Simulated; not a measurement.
## Structure search for Hf3ZrS8

The calculation used DFT PBE, scalar-relativistic, plane waves, PAW. Settings: cutoff 420 eV, Γ-centred meshes spaced at most about 0.3 Å⁻¹ (2π included), Gaussian smearing. No spin polarisation.

The zero of energy is the elements' standard structures at the same level; no fitted shifts are applied.

Temperature and zero-point effects are left out. Only the structures computed here compete, so a lower one can exist. Weakly bound directions are ill-defined at this level, which has no dispersion term (P-3m1 at 26.4 Å³/atom, C2/m), and this can change margins and order among such cells. These runs have no spin–orbit coupling, which can matter for Hf. Kohn–Sham gaps at this level usually fall short of measured ones. The reference form of S is held partly by dispersion forces, which this level lacks.

Invented guesses were relaxed alike, and ends that match in structure were merged. ΔE counts from the first row. Coordination counts S atoms around Hf and Zr (those within 1.25 times the shortest such distance or 1.15 times the sum of covalent radii). The ends were matched against large subsets of the Crystallography Open Database and the Materials Project, so a missing match doesn't prove that a structure is unreported.

```tsv
#	reached from	type and space group	atoms	Å³/atom	coordination	ΔE (meV/atom)	gap on mesh (eV)	in databases	checks
1	Zr and Hf ordered on cadmium iodide sites	P-3m1 (No. 164)	12	26.4	Hf 6, Zr 6	0	1.11	no match	-
2	Zr and Hf ordered on cadmium iodide sites	P-3m1 (No. 164)	12	26.4	Hf 6, Zr 6	0	1.18	no match	-
3	Zr and Hf ordered on cadmium iodide sites	C2/m (No. 12)	12	26.4	Hf 6, Zr 6	0	1.19	no match	no imaginary mode at Γ (other wave vectors untested)
```

The first two are tied within the noise. The first: Space group P-3m1 (No. 164), trigonal, a = 3.660 Å, c = 27.335 Å. Zr is surrounded by 6 S at 2.57 Å; Hf on a site of symmetry 3m has 6 S at 2.56 Å; Hf on a site of symmetry -3m is surrounded by 6 S at 2.56 Å; S on its first site is surrounded by 3 Hf at 2.56 Å; S on its second site has 3 Hf at 2.56 Å; 2 more sites not described. Its energy over the elements is −1.574 eV/atom. Whether it is stable depends on the other phases of the system, which aren't compared here. An observed structure of this formula, if there is one, may be missing.

```yaml
crystal:
  lattice:
    - [3.66017, 0.00000, 0.00000]
    - [-1.83008, 3.16980, 0.00000]
    - [0.00000, 0.00000, 27.33459]
  atoms:
    - { symbol: Zr, position: [0.00000, 0.00000, 0.50000] }
    - { symbol: Hf, position: [0.00000, 0.00000, 0.74943] }
    - { symbol: Hf, position: [0.00000, 0.00000, 0.00000] }
    - { symbol: Hf, position: [0.00000, 0.00000, 0.25057] }
    - { symbol: S, position: [0.33333, 0.66667, 0.80221] }
    - { symbol: S, position: [0.33333, 0.66667, 0.05278] }
    - { symbol: S, position: [0.33333, 0.66667, 0.30335] }
    - { symbol: S, position: [0.33333, 0.66667, 0.55340] }
    - { symbol: S, position: [0.66667, 0.33333, 0.94722] }
    - { symbol: S, position: [0.66667, 0.33333, 0.19779] }
    - { symbol: S, position: [0.66667, 0.33333, 0.44660] }
    - { symbol: S, position: [0.66667, 0.33333, 0.69665] }
```

The second: Space group P-3m1 (No. 164), trigonal, a = 7.319 Å, c = 6.819 Å. Around Zr lie 6 S at 2.57 Å and 6 Hf at 3.66 Å; Hf is surrounded by 6 S at 2.56 Å, 2 Zr at 3.66 Å and 4 Hf at 3.66 Å; S on a site of symmetry m is surrounded by 2 Hf at 2.56 Å and 1 Zr at 2.57 Å; S on a site of symmetry 3m has 3 Hf at 2.56 Å. Counting S atoms around Hf and Zr, the first and the second both have Hf 6, Zr 6. Shaken at random and relaxed again, row 1 came back. Cells without such a test can be saddle points.
